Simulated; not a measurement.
**zincblende-structured YS**

Method: r²SCAN, scalar-relativistic; no spin polarisation; PAW, 500 eV, Γ-centred 10×10×10 mesh, 0.05 eV Gaussian smearing; PAW files: the program's generated set soft_2.

Space group F-43m (No. 216). a = 6.112 Å, b = 6.112 Å, c = 6.112 Å, α = 90.00°, β = 90.00°, γ = 90.00°
```csv
atom,site,symmetry,x,y,z
Y,4a,-43m,0.0000,0.0000,0.0000
S,4d,-43m,0.2500,0.2500,0.7500
```

This is a trial structure; measured cells of the compound in the Crystallography Open Database are in space group Fm-3m (rock salt).

Cell and atoms are those of this level's equilibrium.

The run used a cell of 2 atoms; the mesh refers to it.

```json
{
  "Volume": "28.54 Å³/atom",
  "Bader charges": "Y 1.66; S -1.66 e",
  "Bulk modulus (Birch–Murnaghan)": "63 GPa"
}
```

Question: Fill in the formation energy from the elements (0 K, uncorrected) (r²SCAN).

Answer: -1.85 eV/atom.

Question: What does r²SCAN give for the band gap?

Answer: zero (metallic).

With 17 valence electrons in the calculation's cell and no magnetic order, the bands, two electrons each, can't all be full or empty: band theory demands a metal. (Only strong correlation, outside this picture, could make a Mott insulator of it.) A formal count (Y³⁺, S²⁻) leaves 1 electron a formula unit beyond the anions' closed shells. It goes into the bands above the anion p states, which fits the metal found.

Spin polarisation wasn't tried.

Timing: 6 of the runs behind this (r2SCAN single point; inputs of 2 atoms) took 4.1 to 28 s of wall time each (median 4.6 s), on 2 threads of Arm Neoverse V2. Launch command: `dft run input.yaml --threads 2 --pin off --max-ram 2662MiB --backend cpu --events-out ev --progress --plain --runs-dir out`. The hosts were shared with other jobs. The program was a development build.
